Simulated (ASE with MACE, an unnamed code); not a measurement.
# Site preference of P in place of Ge in Σ17 (410)[001] symmetric tilt boundary in Si with 25 % Ge, 0 of 16 solute atoms at the boundaries (64 atoms)

Aim: make P in place of Ge at several sites of Σ17 (410)[001] symmetric tilt boundary in Si with 25 % Ge, 0 of 16 solute atoms at the boundaries (64 atoms), relax each, and compare their energies.

Method: Kohn-Sham DFT, PBE, PAW (set soft_2), plane waves, in the unnamed code.

## 1. Set-up

The cell holds 64 atoms: 48 Si and 16 Ge. Its edges and angles: a = 5.541 Å, b = 11.755 Å, c = 22.215 Å, α = 90.0°, β = 90.0°, γ = 103.6°. It derives from Si and Ge. Two grains of Si, mirror images, two boundaries a cell, the joint chosen and relaxed with the MACE-MP-0b2 potential; the cell scaled by Vegard's rule for 16 Ge among 64 atoms, 0 of them put at random on the 32 sites nearest the other grain and the rest on the 32 sites farthest from it; atoms relaxed with that potential at fixed cell. Lattice constants are starting values near those of PBE. Regions: lower grain, 32 atoms (24 Si and 8 Ge); upper grain, 32 atoms (24 Si and 8 Ge).

What the set-up can't give: The cell is under 6 Å thick along one periodic direction, so every atom has periodic images of itself close by, which move with it and show among its neighbours and in g(r).

## 2. Single point at the start

A single point comes first, to see the forces before anything moves.

input.yaml reads:

```yaml
crystal:
  lattice:
    - [5.54146, 0.0, 0.0]
    - [-2.77073, 11.42402, 0.0]
    - [0.0, 0.0, 22.21503]
  atoms:
    - { symbol: Si, position: [0.16813, 0.39914, 0.98416] }
    - { symbol: Si, position: [0.83844, 0.0701, 0.01867] }
    - { symbol: Si, position: [0.87717, 0.73452, 0.01675] }
    - { symbol: Si, position: [0.41601, 0.30118, 0.04049] }
    - { symbol: Si, position: [0.46487, 0.9539, 0.05561] }
    - { symbol: Si, position: [0.03122, 0.54855, 0.05292] }
    - { symbol: Si, position: [0.09745, 0.17471, 0.09361] }
    - { symbol: Si, position: [0.63075, 0.79657, 0.09197] }
    - { symbol: Ge, position: [0.71415, 0.4132, 0.11136] }
    - { symbol: Si, position: [0.27238, 0.03017, 0.13466] }
    - { symbol: Ge, position: [0.31746, 0.64314, 0.13702] }
    - { symbol: Si, position: [0.8904, 0.2694, 0.16413] }
    - { symbol: Ge, position: [0.92589, 0.88172, 0.17252] }
    - { symbol: Ge, position: [0.51029, 0.5028, 0.19264] }
    - { symbol: Ge, position: [0.56302, 0.12228, 0.21102] }
    - { symbol: Ge, position: [0.11234, 0.73014, 0.22125] }
    - { symbol: Ge, position: [0.17203, 0.35916, 0.24492] }
    - { symbol: Si, position: [0.73076, 0.96794, 0.25333] }
    - { symbol: Si, position: [0.79375, 0.58651, 0.27352] }
    - { symbol: Ge, position: [0.35874, 0.20806, 0.29345] }
    - { symbol: Si, position: [0.41173, 0.8213, 0.29849] }
    - { symbol: Si, position: [0.96669, 0.44643, 0.32415] }
    - { symbol: Si, position: [0.01224, 0.05443, 0.32794] }
    - { symbol: Si, position: [0.58695, 0.67461, 0.34776] }
    - { symbol: Si, position: [0.66539, 0.2964, 0.37148] }
    - { symbol: Si, position: [0.19219, 0.9115, 0.36947] }
    - { symbol: Si, position: [0.26425, 0.53395, 0.40043] }
    - { symbol: Si, position: [0.82363, 0.13516, 0.4071] }
    - { symbol: Si, position: [0.87739, 0.77667, 0.41887] }
    - { symbol: Si, position: [0.4224, 0.3662, 0.44625] }
    - { symbol: Si, position: [0.45625, 0.01198, 0.44603] }
    - { symbol: Si, position: [0.13024, 0.67969, 0.47558] }
    - { symbol: Si, position: [0.16728, 0.90986, 0.97521] }
    - { symbol: Si, position: [0.83712, 0.58002, 0.94849] }
    - { symbol: Si, position: [0.88279, 0.22068, 0.94632] }
    - { symbol: Si, position: [0.42615, 0.80658, 0.92161] }
    - { symbol: Si, position: [0.47311, 0.45968, 0.9082] }
    - { symbol: Si, position: [0.02466, 0.05201, 0.90091] }
    - { symbol: Si, position: [0.10502, 0.6738, 0.87183] }
    - { symbol: Ge, position: [0.63186, 0.29412, 0.87204] }
    - { symbol: Si, position: [0.70106, 0.91512, 0.84921] }
    - { symbol: Si, position: [0.28017, 0.53261, 0.82733] }
    - { symbol: Ge, position: [0.31658, 0.14133, 0.82037] }
    - { symbol: Ge, position: [0.88303, 0.76815, 0.79956] }
    - { symbol: Ge, position: [0.93995, 0.37831, 0.78988] }
    - { symbol: Si, position: [0.50768, 0.0009, 0.77049] }
    - { symbol: Si, position: [0.55797, 0.62192, 0.75199] }
    - { symbol: Si, position: [0.11351, 0.22872, 0.74096] }
    - { symbol: Ge, position: [0.17976, 0.85994, 0.71895] }
    - { symbol: Ge, position: [0.72758, 0.46771, 0.71022] }
    - { symbol: Si, position: [0.79361, 0.08517, 0.693] }
    - { symbol: Ge, position: [0.3653, 0.70808, 0.67132] }
    - { symbol: Si, position: [0.39927, 0.31757, 0.6652] }
    - { symbol: Si, position: [0.96912, 0.94759, 0.63903] }
    - { symbol: Si, position: [0.0204, 0.55758, 0.63412] }
    - { symbol: Ge, position: [0.58135, 0.17202, 0.61557] }
    - { symbol: Si, position: [0.66548, 0.79645, 0.5924] }
    - { symbol: Si, position: [0.19387, 0.41199, 0.59401] }
    - { symbol: Si, position: [0.25921, 0.03532, 0.55811] }
    - { symbol: Si, position: [0.82951, 0.63684, 0.55568] }
    - { symbol: Si, position: [0.87848, 0.28061, 0.54303] }
    - { symbol: Si, position: [0.41544, 0.86009, 0.51729] }
    - { symbol: Si, position: [0.45918, 0.5155, 0.51933] }
    - { symbol: Si, position: [0.13168, 0.18573, 0.48571] }
kpoints:
  mp_grid: { grid: [2, 1, 1] }
hamiltonian:
  xc: pbe
scf:
  occupations: { method: fermi_dirac, width: 0.025 }
output:
  forces: true
```

Command:

```sh
$ dft run input.yaml --threads 6 --pin off --max-ram 102400MiB --backend cuda --events-out ev --progress --plain --runs-dir out
```

Numbers of over 12 decimals in the logs are rounded to 6 here.

Log:

```text
Engine: dft, x86_64-unknown-linux-gnu
Pseudopotentials: kind: paw
Pseudopotential: Si, paw, valence charge 4, recommended cutoff 420 eV (normal), Si.paw
Pseudopotential: Ge, paw, valence charge 14, recommended cutoff 420 eV (normal), Ge.paw
[... 5 lines on functional and potentials left out ...]
device memory: the entry about to start is reckoned to put 7.4 GiB on a device that reports 64.6 GiB free
GPU FFT provider: cuFFT
GPU libraries: cuBLAS 13.8.2, cuFFT 12.4.0, cuSOLVER 12.3.4
Crystal: 64 atoms, lattice volume = 1406.339 Å³
Basis set: ecut = 420 eV, 27449 PW (Γ), exchange–correlation on 80×160×300 points (8 copies of the dense FFT grid, shifted against one another)
Bands: 272, of which v1, the nominal top of the filled ones, is band 208 counted from 1 (207 counted from 0)
Symmetry: 1 space group operations
Space group: P1 (ITA 1), of the structure as read, at distance tolerance 1.1e-4 Å
k-points: 2
[... 5 lines on functional and potentials left out ...]
Initial density: superposition of atomic densities (neutral atoms: chi_scale 0, normalization atom), corrected by the library's trained network
Initial wavefunctions: pseudopotential atomic-orbital guess
GPU buffer pool allocated for 480000 grid points (all kernels)
GPU transforms: local potential and band sums: pruned to the plane-wave sphere, on 40×80×150
Functional: x = pbe(κ = 0.804, μ = 0.219515), c = pbe(β = 0.066725)
SCF iter   1: F=—  HF=-99225.147223 eV  |F-HF|=—  |Δ(HF+E_count)|=         —  Δρ=3.23e-3  dr2=6.19e-1  ethr=1.77e-3  ⟨swp⟩=6.0  Hψ=2232  notcnv=0  defer=44
preconditioner: auto → Resta (q_TF=auto, 2.227 Å⁻¹)  ε∞=5.4  [insulator: Δε(μ)=0.222 eV  Ē_g=7.537 eV  σ=0.025 eV  W_gap=0.98  n_scr=238 (ndim 8)  ℏωp=15.8 eV  f_vac=0.001  D(μ)=1.72/eV (n_scr^D=2)  ε∞_Penn≈5.4]
SCF iter   2: F=—  HF=-99225.068225 eV  |F-HF|=—  |Δ(HF+E_count)|=   7.90e-2  Δρ=1.75e-3  dr2=1.06e-1  ethr=1.49e-4  ⟨swp⟩=1.5  Hψ=632  notcnv=0  defer=101
SCF iter   3: F=—  HF=-99225.054226 eV  |F-HF|=—  |Δ(HF+E_count)|=   1.40e-2  Δρ=6.47e-4  dr2=2.27e-2  ethr=2.54e-5  ⟨swp⟩=3.0  Hψ=876  notcnv=0  defer=46
automatic band count: iteration 3 solves 241 bands in place of 272: the levels show a gap, and the empty bands left out lie too high to hold charge; the band table lists the bands solved (type scf.n_extra_bands for more)
SCF iter   4: F=—  HF=-99225.051517 eV  |F-HF|=—  |Δ(HF+E_count)|=   2.71e-3  Δρ=2.55e-4  dr2=1.56e-3  ethr=5.46e-6  ⟨swp⟩=2.0  Hψ=725  notcnv=0  defer=46
SCF iter   5: F=—  HF=-99225.051973 eV  |F-HF|=—  |Δ(HF+E_count)|=   4.56e-4  Δρ=7.67e-5  dr2=1.43e-4  ethr=3.75e-7  ⟨swp⟩=2.0  Hψ=565  notcnv=0  defer=46
SCF iter   6: F=—  HF=-99225.052043 eV  |F-HF|=—  |Δ(HF+E_count)|=   6.99e-5  Δρ=4.20e-5  dr2=6.74e-5  ethr=3.45e-8  ⟨swp⟩=2.0  Hψ=852  notcnv=0  defer=46
SCF iter   7: F=—  HF=-99225.051808 eV  |F-HF|=—  |Δ(HF+E_count)|=   2.36e-4  Δρ=1.22e-5  dr2=2.56e-6  ethr=1.62e-8  ⟨swp⟩=2.5  Hψ=974  notcnv=0  defer=46
SCF iter   8: F=—  HF=-99225.051811 eV  |F-HF|=—  |Δ(HF+E_count)|=   3.22e-6  Δρ=2.61e-6  dr2=2.91e-7  ethr=6.15e-10  ⟨swp⟩=2.0  Hψ=694  notcnv=0  defer=46
SCF iter   9: F=-99225.051811 eV  HF=-99225.051811 eV  |F-HF|=2.12e-9  |Δ(HF+E_count)|=   1.23e-7  Δρ=9.96e-7  dr2=2.68e-8  ethr=2.40e-11  ⟨swp⟩=4.0  Hψ=1463  notcnv=0
SCF 1 converged in 9 iterations: F = -99225.051811 eV  dr2 = 2.68e-8
  greatest PAW one-centre occupation: 0.998 electrons in one spin orbital (limit 2), on the Ge atom at site 13 (counted from 0), in its partial waves of l = 2
SCF converged after 9 iterations
Free energy (F): -99225.051811 eV
Harris-Foulkes:  -99225.051811 eV  (|F-HF|=2.12e-9)
Internal energy: -99225.041262 eV  (E = F + TS)
E sigma→0 (E₀):  -99225.046537 eV
Entropy (-TS):   -0.010549 eV (-0.165 meV/atom)
Fermi energy:    6.231274 eV
--- Per-component energies (eV) ---
  E_band       = -2594.884731
  E_kinetic    = 3658.588770
  E_local      = -57621.215403  (includes V_loc(G=0)·N_el)
  E_nonlocal   = 7928.904094
  E_hartree    = 25899.074519
  E_xc         = -3830.171757
  E_vxc        = -3239.982183  (∫ρ·V_xc dr)
  E_paw        = -56922.936551  (= ΣΔE_a)
  E_vpaw       = -5119.347597  (= ΣTr[D̂ρ^β])
  E_aug_tail   = 0.004952  (compensation charges beyond the density's cutoff)
  E_ewald      = -18337.289886
  E_smearing   = -0.010549  (= −TS)
  E_closure    = 0.000000  (closes the sum)
  Σ components = -99225.051811   (vs F -99225.051811, Δ=0.00e0)
--- Forces (eV/Å), atoms counted from 1 ---
  atom   1  Si     0.35692060    -0.08398683     0.04982854
  atom   2  Si    -0.28997070     0.17021987     0.05342868
  atom   3  Si    -0.24630696     0.43379188    -0.43602535
  atom   4  Si     0.14652052    -0.03679998     0.13044438
  atom   5  Si    -0.21595581     0.04169156    -0.30056019
  atom   6  Si    -0.06638521    -0.03771441    -0.17402764
  atom   7  Si     0.39046153    -0.10450739     0.02080155
  atom   8  Si    -0.00032169    -0.01752473     0.03006303
  atom   9  Ge    -0.14898544    -0.28981819    -0.17078926
  atom  10  Si    -0.13190349     0.10258428     0.36442365
  atom  11  Ge     0.17843317    -0.07982156    -0.00308474
  atom  12  Si    -0.08834307    -0.10551194     0.02771233
  atom  13  Ge     0.09619986    -0.02020211     0.20861734
  atom  14  Ge    -0.02557765    -0.03791257     0.10486932
[...]
atom  63  Si     0.23616968    -0.22312028    -0.01271412
  atom  64  Si    -0.20816493     0.04170854    -0.26303587
  max |Σ_I F_I| component: 1.85e-5 eV/Å
```

The job ended after 4.7 s (1 × NVIDIA H100 80GB HBM3 with 6 threads of AMD EPYC 7R13 (Zen 3), shared host; peak memory 1.2 GiB).

Reading the cycles: dr2 is the Hartree energy of the density residual (eV), the measure of convergence; HF is the Harris–Foulkes estimate of the energy, which meets the free energy F at convergence.

That memory is the host's; the program planned 7.4 GiB on the GPU.

The r.m.s. force at the start is 0.17 eV/Å.

## 3. Relaxation

With the cell held, the atoms are moved downhill towards a nearby minimum.

input.yaml reads:

```yaml
crystal:
  lattice:
    - [5.54146, 0.0, 0.0]
    - [-2.77073, 11.42402, 0.0]
    - [0.0, 0.0, 22.21503]
  atoms:
    [... the 64 atom lines of step 2 ...]
kpoints:
  mp_grid: { grid: [2, 1, 1] }
hamiltonian:
  xc: pbe
scf:
  occupations: { method: fermi_dirac, width: 0.025 }
output:
  forces: true
relax:
  f_tol: 0.05
  max_steps: 150
```

Log:

```text
[...]
GPU FFT provider: cuFFT
GPU libraries: cuBLAS 13.8.2, cuFFT 12.4.0, cuSOLVER 12.3.4
Crystal: 64 atoms, lattice volume = 1406.339 Å³
Basis set: ecut = 420 eV, 27449 PW (Γ), exchange–correlation on 80×160×300 points (8 copies of the dense FFT grid, shifted against one another)
Bands: 272, of which v1, the nominal top of the filled ones, is band 208 counted from 1 (207 counted from 0)
Symmetry: 1 space group operations
[...]
k-points: 2
[...]
GPU buffer pool allocated for 480000 grid points (all kernels)
[...]
SCF iter   1: F=—  HF=-99225.147222 eV  |F-HF|=—  |Δ(HF+E_count)|=         —  Δρ=3.23e-3  dr2=6.19e-1  ethr=1.77e-3  ⟨swp⟩=6.0  Hψ=2232  notcnv=0  defer=44
[...]
SCF iter   7: F=-99225.051811 eV  HF=-99225.051808 eV  |F-HF|=2.59e-6  |Δ(HF+E_count)|=   1.48e-5  Δρ=1.23e-5  dr2=2.55e-6  ethr=1.50e-8  ⟨swp⟩=2.0  Hψ=1482  notcnv=0
SCF 1 converged in 7 iterations: F = -99225.051811 eV  dr2 = 2.55e-6
[...]
relax step   1: F+E_penalty+E_count = -99225.05181106 eV  Δ(F+E_penalty+E_count) = +0.000e0 eV  max|allowed force component| = 4.360e-1 eV/Å  Δτ_max = 0.0000 Å  (7 SCF iters, dr2 threshold 6.25e-5 eV, accepted)
[... from here on, the SCF cycles and remarks between the steps are left out ...]
relax step   2: F+E_penalty+E_count = -99225.64359231 eV  Δ(F+E_penalty+E_count) = -5.918e-1 eV  max|allowed force component| = 4.463e-1 eV/Å  Δτ_max = 0.1928 Å  (6 SCF iters, dr2 threshold 1.19e-5 eV, accepted)
relax step   3: F+E_penalty+E_count = -99226.01566407 eV  Δ(F+E_penalty+E_count) = -3.721e-1 eV  max|allowed force component| = 9.101e-1 eV/Å  Δτ_max = 0.1949 Å  (6 SCF iters, dr2 threshold 1.24e-5 eV, accepted)
relax step   4: F+E_penalty+E_count = -99226.53633386 eV  Δ(F+E_penalty+E_count) = -5.207e-1 eV  max|allowed force component| = 1.326e0 eV/Å  Δτ_max = 0.1949 Å  (7 SCF iters, dr2 threshold 1.00e-4 eV, accepted)
relax step   5: F+E_penalty+E_count = -99227.14149862 eV  Δ(F+E_penalty+E_count) = -6.052e-1 eV  max|allowed force component| = 1.212e0 eV/Å  Δτ_max = 0.1988 Å  (6 SCF iters, dr2 threshold 1.00e-4 eV, accepted)
relax step   6: F+E_penalty+E_count = -99227.71436082 eV  Δ(F+E_penalty+E_count) = -5.729e-1 eV  max|allowed force component| = 6.007e-1 eV/Å  Δτ_max = 0.1977 Å  (7 SCF iters, dr2 threshold 1.00e-4 eV, accepted)
relax step   7: F+E_penalty+E_count = -99228.40982704 eV  Δ(F+E_penalty+E_count) = -6.955e-1 eV  max|allowed force component| = 8.728e-1 eV/Å  Δτ_max = 0.1927 Å  (6 SCF iters, dr2 threshold 8.87e-5 eV, accepted)
relax step   8: F+E_penalty+E_count = -99229.39963119 eV  Δ(F+E_penalty+E_count) = -9.898e-1 eV  max|allowed force component| = 1.329e0 eV/Å  Δτ_max = 0.1951 Å  (6 SCF iters, dr2 threshold 1.00e-4 eV, accepted)
relax step   9: F+E_penalty+E_count = -99230.43181467 eV  Δ(F+E_penalty+E_count) = -1.032e0 eV  max|allowed force component| = 1.282e0 eV/Å  Δτ_max = 0.2000 Å  (6 SCF iters, dr2 threshold 1.00e-4 eV, accepted)
relax step  10: F+E_penalty+E_count = -99231.54210428 eV  Δ(F+E_penalty+E_count) = -1.110e0 eV  max|allowed force component| = 9.587e-1 eV/Å  Δτ_max = 0.1920 Å  (6 SCF iters, dr2 threshold 1.00e-4 eV, accepted)
relax step  11: F+E_penalty+E_count = -99232.16555411 eV  Δ(F+E_penalty+E_count) = -6.234e-1 eV  max|allowed force component| = 8.304e-1 eV/Å  Δτ_max = 0.1900 Å  (6 SCF iters, dr2 threshold 1.00e-4 eV, accepted)
relax step  12: F+E_penalty+E_count = -99232.73547915 eV  Δ(F+E_penalty+E_count) = -5.699e-1 eV  max|allowed force component| = 4.177e-1 eV/Å  Δτ_max = 0.2000 Å  (6 SCF iters, dr2 threshold 1.00e-4 eV, accepted)
relax step  13: F+E_penalty+E_count = -99232.93983012 eV  Δ(F+E_penalty+E_count) = -2.044e-1 eV  max|allowed force component| = 7.217e-2 eV/Å  Δτ_max = 0.1713 Å  (6 SCF iters, dr2 threshold 4.42e-5 eV, accepted)
relax step  14: F+E_penalty+E_count = -99232.94511313 eV  Δ(F+E_penalty+E_count) = -5.283e-3 eV  max|allowed force component| = 2.096e-2 eV/Å  Δτ_max = 0.0268 Å  (6 SCF iters, accepted)
SCF converged after 6 iterations
Free energy (F): -99232.945113 eV
[...]
Internal energy: -99232.945113 eV  (E = F + TS)
E sigma→0 (E₀):  -99232.945113 eV
Entropy (-TS):   -0.000000 eV (-0.000 meV/atom)
Fermi energy:    6.341000 eV
[...]
--- Forces (eV/Å), atoms counted from 1 ---
  atom   1  Si     0.00467801    -0.00659860    -0.00190853
  atom   2  Si    -0.00781077    -0.00469041     0.00383834
  atom   3  Si    -0.00111519     0.00107314    -0.00123114
  atom   4  Si    -0.00173450     0.00024956    -0.00287090
  atom   5  Si     0.00022849    -0.00011696     0.00222908
  atom   6  Si     0.00167892     0.01092682    -0.00283721
  atom   7  Si    -0.00849207     0.00350356     0.00289036
  atom   8  Si    -0.00362160    -0.00554460     0.00795947
  atom   9  Ge     0.00387124     0.00213917     0.00433319
  atom  10  Si     0.00348049    -0.00494815    -0.00153414
  atom  11  Ge    -0.00128572     0.00348270     0.00176967
  atom  12  Si    -0.00038104    -0.00377732     0.00296030
  atom  13  Ge     0.00326322    -0.00594578    -0.00716536
  atom  14  Ge     0.00927081     0.00863359     0.02095909
[...]
atom  63  Si     0.01968044    -0.01276711     0.02031636
  atom  64  Si    -0.00266063     0.01517128     0.01723554
  max |Σ_I F_I| component: 1.11e-5 eV/Å
--- Relaxed structure (14 steps of the walk, 14 accepted, 0 SCFs on fresh bases) ---
  F+E_penalty+E_count = -99232.94511313 eV   max|allowed force component| = 2.096e-2 eV/Å
  atoms:
    - { symbol: Si, position: [0.213359, 0.371329, 0.985363] }
    - { symbol: Si, position: [0.680627, 0.140427, 0.031166] }
    - { symbol: Si, position: [0.759847, 0.778432, -0.011523] }
    - { symbol: Si, position: [0.407477, 0.270085, 0.053631] }
[...]
- { symbol: Si, position: [0.081323, 0.216531, 0.485877] }
```

The job ended after 22 s (1 × NVIDIA H100 80GB HBM3 with 6 threads; peak memory 1.3 GiB; 38 s of CPU time).

That memory is the host's; the program planned 7.4 GiB on the GPU.

The relaxation converged after 14 steps, 7.89 eV below its start, with a largest force component of 0.021 eV/Å.

(Part 1 of 3 ends here.)

[Logs are printed without paths, hosts, clocks, repeated set-up lines and the standing remarks that a program may print on its own settings, such as how far it seeks lower states.]

[Hosts, paths, dates, database ids (printed as entryN), source tags and the programs' standing remarks are cut or masked in the printed files.]
